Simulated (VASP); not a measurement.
# AlGaN2 (R3m) in VASP: further runs

The runs below take AlGaN2 through single point, with PBE, r2SCAN.

Program: VASP 6.6.1. These are calculated values, not measurements. Logs are shortened: lines on timing, memory, paths and dates and some standing lists are left out, and cuts for length are marked.

### Step 1. The cell of the first run

The structure is trigonal, space group R3m (No. 160). Conventional cell: a = 3.049 Å, b = 3.049 Å, c = 15.532 Å, α = 90.00°, β = 90.00°, γ = 120.00°. Around Al (site symmetry 3m) lie 4 N at 1.87 to 1.88 Å. Around Ga (site symmetry 3m) lie 4 N at 1.90 to 1.95 Å. N (site symmetry 3m) is surrounded by 3 Al at 1.87 Å and 1 Ga at 1.95 Å. N (site symmetry 3m) has 1 Al at 1.88 Å and 3 Ga at 1.90 Å as nearest neighbours.

The cell was built by a generator and needn't be a form met in nature.

### Step 2. Single point, PBE (epitaxial_xy strain -2.8%)

INCAR reads:

```
SYSTEM = AlGaN2
PREC     = Accurate       ! precision mode
ENCUT    = 520            ! plane-wave cutoff, eV
EDIFF    = 1E-7           ! SCF threshold, eV
ISMEAR   = -1             ! smearing method
SIGMA    = 0.02           ! smearing width, eV
LREAL    = .False.        ! projectors in reciprocal space
LASPH    = .True.         ! aspherical terms in the spheres
NELM     = 100            ! most SCF steps
ALGO     = Fast           ! electronic algorithm
ISIF     = 2              ! what is computed and relaxed
LWAVE    = .False.        ! write WAVECAR
LCHARG   = .True.         ! write CHGCAR
GGA      = PE             ! functional
LELF     = .True.         ! ELF
LVHAR    = .True.       
NBANDS   = 21             ! bands
```

KPOINTS reads:

```
Automatic mesh
0
Gamma
  10 10 10
  0 0 0
```

POSCAR reads:

```
AlGaN2
1.0
    1.5242979416      0.8800538269      5.1771743941
   -1.5242979416      0.8800538269      5.1771743941
    0.0000000000     -1.7601076539      5.1771743941
Al Ga N
1 1 2
Direct
    0.9994273870     -0.0005726130     -0.0005726130
    0.4986297554      0.4986297554      0.4986297554
    0.3732764284      0.3732764284      0.3732764284
    0.8786664292      0.8786664292      0.8786664292
```

Potentials or basis: VASP PAW PBE potentials, release 64 (Al, Ga_d, N).

Started as:

```
$ cat potpaw_PBE.64/Al/POTCAR potpaw_PBE.64/Ga_d/POTCAR potpaw_PBE.64/N/POTCAR > POTCAR
$ mpirun -np 1 vasp_std > vasp.out
```

OUTCAR:

```text
SYSTEM = AlGaN2
   PREC = Accurate
   ENCUT = 520
   EDIFF = 1E-7
   ISMEAR = -1
   LREAL = .False.
   LASPH = .True.
   NELM = 100
   ISIF = 2
   GGA = PE

 ion  position               nearest neighbor table
   1  0.999  0.999  0.999-   3 1.87   3 1.87   3 1.87   4 1.88   2 3.12   2 3.12   2 3.12   2 3.14
                             2 3.14   2 3.14
   2  0.499  0.499  0.499-   4 1.90   4 1.90   4 1.90   3 1.95   1 3.12   1 3.12   1 3.12   1 3.14
                             1 3.14   1 3.14
   3  0.373  0.373  0.373-   1 1.87   1 1.87   1 1.87   2 1.95
   4  0.879  0.879  0.879-   1 1.88   2 1.90   2 1.90   2 1.90

  LATTYP: Found a trigonal (rhomboedric) cell.
 ALAT       =     5.4681910775
 COS(alpha) =     0.8445887841

  Lattice vectors:

 A1 = (   1.5242979416,   0.8800538269,   5.1771743941)
 A2 = (  -1.5242979416,   0.8800538269,   5.1771743941)
 A3 = (   0.0000000000,  -1.7601076539,   5.1771743941)

Analysis of symmetry for initial positions (statically):
=====================================================================
 Subroutine PRICEL returns:
 Original cell was already a primitive cell.

 Routine SETGRP: Setting up the symmetry group for a
 trigonal (rhombohedral) supercell.

 Subroutine GETGRP returns: Found  6 space group operations
 (whereof  6 operations were pure point group operations)
 out of a pool of 12 trial point group operations.

The static configuration has the point symmetry C_3v.

Analysis of symmetry for dynamics (positions and initial velocities):
=====================================================================
 Subroutine PRICEL returns:
 Original cell was already a primitive cell.

 Routine SETGRP: Setting up the symmetry group for a
 trigonal (rhombohedral) supercell.

 Subroutine GETGRP returns: Found  6 space group operations
 (whereof  6 operations were pure point group operations)
 out of a pool of 12 trial point group operations.

The dynamic configuration has the point symmetry C_3v.

 Subroutine INISYM returns: Found  6 space group operations
 (whereof  6 operations are pure point group operations),
 and found     1 'primitive' translations

----------------------------------------------------------------------------------------

                                     Primitive cell
[... 93 lines left out ...]
   ENCUT  =  520.0 eV  38.22 Ry    6.18 a.u.  10.17 10.17 10.17*2*pi/ulx,y,z
   NELM   =    100;   NELMIN=  2; NELMDL= -5     # of ELM steps
   EDIFF  = 0.1E-06   stopping-criterion for ELM
   LREAL  =      F    real-space projection
   EDIFFG = 0.1E-05   stopping-criterion for IOM
   NSW    =      0    number of steps for IOM
   IBRION =     -1    ionic relax: 0-MD 1-quasi-New 2-CG
   NFREE  =      0    steps in history (QN), initial steepest desc. (CG)
   ISIF   =      2    stress and relaxation
   ISYM   =      2    0-nonsym 1-usesym 2-fastsym
   POTIM  = 0.5000    time-step for ionic-motion
   TEBEG  =    0.0;   TEEND  =   0.0 temperature during run
   PSTRESS=    0.0 pullay stress
   NELECT =      26.0000    total number of electrons
   NUPDOWN=      -1.0000    fix difference up-down
   EMIN   =  10.00;   EMAX   =-10.00  energy-range for DOS
   EFERMI =   0.00;   METHOD = LEGACY
   ISMEAR =    -1;   SIGMA  =   0.02  broadening in eV -4-tet -1-fermi 0-gaus
   EFERMI_NEDOS =   21; number of points for ismear=-14 and -15
   IALGO  =     68    algorithm
   IMIX   =      4    mixing-type and parameters
     AMIX     =   0.40;   BMIX     =  1.00
     AMIX_MAG =   1.60;   BMIX_MAG =  1.00
  volume/ion in A,a.u.               =      10.42        70.30
  Fermi-wavevector in a.u.,A,eV,Ry     =   1.398916  2.643567 26.626130  1.956965
  Thomas-Fermi vector in A             =   2.522027
   LORBIT       =      0    0 simple, 1 ext, 2 COOP (PROOUT), +10 PAW based schemes
   GGA     = PE    functional components
   LHFCALC =     F    Hartree Fock is set to
   AEXX    =    0.0000 exact exchange contribution
   IVDW    =     0    specifies the selected vdW correction
   LEPSILON=     F    determine dielectric tensor
   LRPA    =     F    only Hartree local field effects (RPA)
 non-spin polarized calculation
 RMM-DIIS sequential band-by-band and
  energy-cutoff  :      520.00
  volume of cell :       41.67
 maximum number of plane-waves:      1139
 NGX is ok and might be reduce to    42
   NGX = 21   NGY = 21   NGZ = 21

 number of electron      26.0000004 magnetization

 Free energy of the ion-electron system (eV)
  ---------------------------------------------------
  ext. energy  EPLUGINS =         0.00000000
  ---------------------------------------------------
  free energy    TOTEN  =       -26.78453950 eV

  energy without entropy =      -26.78453950  energy(sigma->0) =      -26.78453950

 E-fermi :   6.8702     XC(G=0): -11.5592

 val. band max:        6.4212789837   @ k =   0.0000   0.0000   0.0000
 cond. band min:       9.2748669159   @ k =   0.0000   0.0000   0.0000
 fundamental gap:      2.8535879322
 Fermi energy:         6.8702445850

 k-point     1 :       0.0000    0.0000    0.0000
  band No.  band energies     occupation
      1      -9.7336      2.00000
      2      -8.3418      2.00000
      3      -6.9094      2.00000
      4      -6.9094      2.00000
      5      -6.5858      2.00000
      6      -6.5858      2.00000
[... 565 lines left out ...]
     20      18.4283      0.00000
     21      19.8727      0.00000

 [... further k-points ...]

------------------------ aborting loop because EDIFF is reached ----------------------------------------

  FORCE on cell =-STRESS in cart. coord.  units (eV):
  Direction    XX          YY          ZZ          XY          YZ          ZX
  --------------------------------------------------------------------------------------
  -------------------------------------------------------------------------------------
  Total        5.2700394      5.2700394      1.5121069      0.0000000     -0.0000000      0.0000000
  in kB      202.6288610    202.6288610     58.1393192      0.0000000     -0.0000000      0.0000000
  external PRESSURE =     154.4656804 kB  Pullay stress =       0.0000000 kB

 VOLUME and BASIS-vectors are now :
 -----------------------------------------------------------------------------
  energy-cutoff  :      520.00
  volume of cell :       41.67
      direct lattice vectors                 reciprocal lattice vectors
     1.524297942  0.880053827  5.177174394     0.328019862  0.189382355  0.064385185
    -1.524297942  0.880053827  5.177174394    -0.328019862  0.189382355  0.064385185
     0.000000000 -1.760107654  5.177174394     0.000000000 -0.378764711  0.064385185

 POSITION                                       TOTAL-FORCE (eV/Angst)
 -----------------------------------------------------------------------------------
      0.00000     -0.00000     15.52263         0.000000      0.000000     -0.024131
      0.00000     -0.00000      7.74448         0.000000      0.000000     -0.038791
      0.00000     -0.00000      5.79755         0.000000      0.000000     -0.059114
      0.00000     -0.00000     13.64703         0.000000     -0.000000      0.122036
 -----------------------------------------------------------------------------------
    total drift:                                0.000000     -0.000000     -0.000470

  FREE ENERGIE OF THE ION-ELECTRON SYSTEM (eV)
  ---------------------------------------------------
  free  energy   TOTEN  =       -26.7845395037 eV

  energy  without entropy=      -26.7845395037  energy(sigma->0) =      -26.78453950
```

stdout:

```text
POSCAR found type information on POSCAR AlGaN
 POSCAR found :  3 types and       4 ions
 scaLAPACK will be used
 LDA part: xc-table for (Slater+PW92), standard interpolation
 POSCAR, INCAR and KPOINTS ok, starting setup
 FFT: planning ... GRIDC
 FFT: planning ... GRID_SOFT
 FFT: planning ... GRID
 WAVECAR not read
 entering main loop
WARNING in EDDRMM: call to ZHEGV failed, returncode =   8  4     21
WARNING in EDDRMM: call to ZHEGV failed, returncode =   8  4     16
```

It took 4 min on 1 thread of Intel Xeon Platinum 8488C (Sapphire Rapids), shared host; peak memory 0.32 GiB.

Results:

- Free energy: -26.7845 eV
- Pressure: 15.4 GPa
- Largest force: 0.122 eV/Å
- Band gap on the k mesh: 2.85 eV, direct

Forces on the atoms (eV/Å):
```
Al   0.000  0.000 -0.024
Ga   0.000  0.000 -0.039
N    0.000  0.000 -0.059
N    0.000  0.000  0.122
```

Stress tensor (GPa, compression positive):
```
20.26  0.00  0.00
 0.00 20.26  0.00
 0.00  0.00  5.81
```

Caveat: so large a pressure means that the cell lies far from this level's equilibrium, or that cutoff or potentials fall short.

### Step 3. Single point, PBE (hydrostatic strain +1.0%)

INCAR reads:

```
SYSTEM = AlGaN2
ALGO = Normal
EDIFF = 1E-6
ENCUT = 520
GGA = PE
ISIF = 2
ISMEAR = -1
LASPH = .TRUE.
LCHARG = .FALSE.
LREAL = .FALSE.
LWAVE = .FALSE.
NBANDS = 21
NELM = 100
PREC = Accurate
SIGMA = 0.02
```

KPOINTS reads:

```
k-points
0
G
  10 10 10
  0 0 0
```

POSCAR reads:

```
AlGaN2
1.0
    1.5834011324      0.9141770700      5.1713629619
   -1.5834011324      0.9141770700      5.1713629619
    0.0000000000     -1.8283541401      5.1713629619
Al Ga N
1 1 2
Direct
    1.0002264232      0.0002264232      0.0002264232
    0.4998317820      0.4998317820      0.4998317820
    0.3723568121      0.3723568121      0.3723568121
    0.8775849826      0.8775849826      0.8775849826
```

Potentials or basis: VASP PAW PBE potentials, release 64 (Al, Ga_d, N).

Started as:

```
$ cat potpaw_PBE.64/Al/POTCAR potpaw_PBE.64/Ga_d/POTCAR potpaw_PBE.64/N/POTCAR > POTCAR
$ mpirun -np 1 vasp_std > vasp.out
```

OUTCAR:

```text
SYSTEM = AlGaN2
   EDIFF = 1E-6
   ENCUT = 520
   GGA = PE
   ISIF = 2
   ISMEAR = -1
   LASPH = .TRUE.
   LREAL = .FALSE.
   NELM = 100
   PREC = Accurate

 ion  position               nearest neighbor table
   1  0.000  0.000  0.000-   4 1.90   3 1.92   3 1.92   3 1.92
   2  0.500  0.500  0.500-   4 1.95   4 1.95   4 1.95   3 1.98
   3  0.372  0.372  0.372-   1 1.92   1 1.92   1 1.92   2 1.98
   4  0.878  0.878  0.878-   1 1.90   2 1.95   2 1.95   2 1.95

  LATTYP: Found a trigonal (rhomboedric) cell.
 ALAT       =     5.4850591378
 COS(alpha) =     0.8333331339

  Lattice vectors:

 A1 = (   1.5834011324,   0.9141770700,   5.1713629619)
 A2 = (  -1.5834011324,   0.9141770700,   5.1713629619)
 A3 = (   0.0000000000,  -1.8283541401,   5.1713629619)

Analysis of symmetry for initial positions (statically):
=====================================================================
 Subroutine PRICEL returns:
 Original cell was already a primitive cell.

 Routine SETGRP: Setting up the symmetry group for a
 trigonal (rhombohedral) supercell.

 Subroutine GETGRP returns: Found  6 space group operations
 (whereof  6 operations were pure point group operations)
 out of a pool of 12 trial point group operations.

The static configuration has the point symmetry C_3v.

Analysis of symmetry for dynamics (positions and initial velocities):
=====================================================================
 Subroutine PRICEL returns:
 Original cell was already a primitive cell.

 Routine SETGRP: Setting up the symmetry group for a
 trigonal (rhombohedral) supercell.

 Subroutine GETGRP returns: Found  6 space group operations
 (whereof  6 operations were pure point group operations)
 out of a pool of 12 trial point group operations.

The dynamic configuration has the point symmetry C_3v.

 Subroutine INISYM returns: Found  6 space group operations
 (whereof  6 operations are pure point group operations),
 and found     1 'primitive' translations

[... 119 lines left out ...]
  volume/ion in A,a.u.               =      11.23        75.77
  Fermi-wavevector in a.u.,A,eV,Ry     =   1.364395  2.578333 25.328246  1.861574
  Thomas-Fermi vector in A             =   2.490714
   LORBIT       =      0    0 simple, 1 ext, 2 COOP (PROOUT), +10 PAW based schemes
   GGA     = PE    functional components
   LHFCALC =     F    Hartree Fock is set to
   AEXX    =    0.0000 exact exchange contribution
   IVDW    =     0    specifies the selected vdW correction
   LEPSILON=     F    determine dielectric tensor
   LRPA    =     F    only Hartree local field effects (RPA)
 non-spin polarized calculation
  energy-cutoff  :      520.00
  volume of cell :       44.91
 maximum number of plane-waves:      1230
 NGX is ok and might be reduce to    42
   NGX = 21   NGY = 21   NGZ = 21

 number of electron      25.9999996 magnetization

 Free energy of the ion-electron system (eV)
  ---------------------------------------------------
  ext. energy  EPLUGINS =         0.00000000
  ---------------------------------------------------
  free energy    TOTEN  =       -26.97567955 eV

  energy without entropy =      -26.97567955  energy(sigma->0) =      -26.97567955

 E-fermi :   5.8979     XC(G=0): -11.1907

 val. band max:        5.4757316463   @ k =   0.0000   0.0000   0.0000
 cond. band min:       7.9875049756   @ k =   0.0000   0.0000   0.0000
 fundamental gap:      2.5117733293
 Fermi energy:         5.8978829096

 k-point     1 :       0.0000    0.0000    0.0000
  band No.  band energies     occupation
      1      -9.9577      2.00000
      2      -8.7817      2.00000
      3      -7.6711      2.00000
      4      -7.6711      2.00000
      5      -7.4180      2.00000
      6      -7.4180      2.00000
[... 565 lines left out ...]
     20      16.8105      0.00000
     21      18.5022      0.00000

 [... further k-points ...]

------------------------ aborting loop because EDIFF is reached ----------------------------------------

  FORCE on cell =-STRESS in cart. coord.  units (eV):
  Direction    XX          YY          ZZ          XY          YZ          ZX
  --------------------------------------------------------------------------------------
  -------------------------------------------------------------------------------------
  Total       -0.1225308     -0.1225308     -0.1194145      0.0000000      0.0000000      0.0000000
  in kB       -4.3709737     -4.3709737     -4.2598070      0.0000000      0.0000000      0.0000000
  external PRESSURE =      -4.3339182 kB  Pullay stress =       0.0000000 kB

 VOLUME and BASIS-vectors are now :
 -----------------------------------------------------------------------------
  energy-cutoff  :      520.00
  volume of cell :       44.91
      direct lattice vectors                 reciprocal lattice vectors
     1.583401132  0.914177070  5.171362962     0.315775952  0.182313331  0.064457540
    -1.583401132  0.914177070  5.171362962    -0.315775952  0.182313331  0.064457540
     0.000000000 -1.828354140  5.171362962     0.000000000 -0.364626662  0.064457540

 POSITION                                       TOTAL-FORCE (eV/Angst)
 -----------------------------------------------------------------------------------
      0.00000     -0.00000      0.00351         0.000000     -0.000000      0.004588
      0.00000     -0.00000      7.75443         0.000000      0.000000     -0.002564
      0.00000     -0.00000      5.77678         0.000000      0.000000     -0.094477
      0.00000     -0.00000     13.61493         0.000000     -0.000000      0.092453
 -----------------------------------------------------------------------------------
    total drift:                               -0.000000     -0.000000      0.000397

  FREE ENERGIE OF THE ION-ELECTRON SYSTEM (eV)
  ---------------------------------------------------
  free  energy   TOTEN  =       -26.9756795464 eV

  energy  without entropy=      -26.9756795464  energy(sigma->0) =      -26.97567955
```

OSZICAR:

```text
N       E                     dE             d eps       ncg     rms          rms(c)
DAV:   1     0.190374422135E+03    0.19037E+03   -0.12328E+04  5226   0.178E+03
DAV:   2    -0.785016412502E+01   -0.19822E+03   -0.18494E+03  5424   0.438E+02
DAV:   3    -0.306563353706E+02   -0.22806E+02   -0.22515E+02  5708   0.113E+02
DAV:   4    -0.313346357342E+02   -0.67830E+00   -0.67700E+00  5989   0.213E+01
DAV:   5    -0.313494475182E+02   -0.14812E-01   -0.14810E-01  5702   0.294E+00    0.114E+01
DAV:   6    -0.269340774948E+02    0.44154E+01   -0.14045E+01  7186   0.476E+01    0.373E+00
DAV:   7    -0.269929720648E+02   -0.58895E-01   -0.10394E+00  5057   0.854E+00    0.275E+00
DAV:   8    -0.269926893035E+02    0.28276E-03   -0.17601E-01  6259   0.472E+00    0.120E+00
DAV:   9    -0.269753320551E+02    0.17357E-01   -0.46670E-02  6830   0.340E+00    0.416E-01
DAV:  10    -0.269754903347E+02   -0.15828E-03   -0.65171E-03  5543   0.550E-01    0.985E-02
DAV:  11    -0.269756576332E+02   -0.16730E-03   -0.39169E-04  7041   0.281E-01    0.270E-02
DAV:  12    -0.269756765497E+02   -0.18916E-04   -0.53882E-05  5472   0.810E-02    0.150E-02
DAV:  13    -0.269756792883E+02   -0.27386E-05   -0.46591E-06  5880   0.203E-02    0.989E-03
DAV:  14    -0.269756795464E+02   -0.25813E-06   -0.18422E-06  4295   0.182E-02
   1 F= -.26975680E+02 E0= -.26975680E+02  d E =-.273220E-11
```

stdout:

```text
POSCAR found type information on POSCAR AlGaN
 POSCAR found :  3 types and       4 ions
 scaLAPACK will be used
 LDA part: xc-table for (Slater+PW92), standard interpolation
 POSCAR, INCAR and KPOINTS ok, starting setup
 FFT: planning ... GRIDC
 FFT: planning ... GRID_SOFT
 FFT: planning ... GRID
 WAVECAR not read
 entering main loop
```

Wall time 2.3 min (1 thread of Intel Xeon Platinum 8488C (Sapphire Rapids), shared host); peak memory 0.32 GiB.

What came out:

| Quantity | Value |
| --- | --- |
| Free energy | -26.9757 eV |
| Pressure | -0.4 GPa |
| Largest force | 0.094 eV/Å |
| Band gap on the k mesh | 2.51 eV, direct |

Forces on the atoms (eV/Å):
```
Al   0.000  0.000  0.005
Ga   0.000  0.000 -0.003
N    0.000  0.000 -0.094
N    0.000  0.000  0.092
```

A k mesh can miss the band edges.

(Continued in part 2 of 2.)
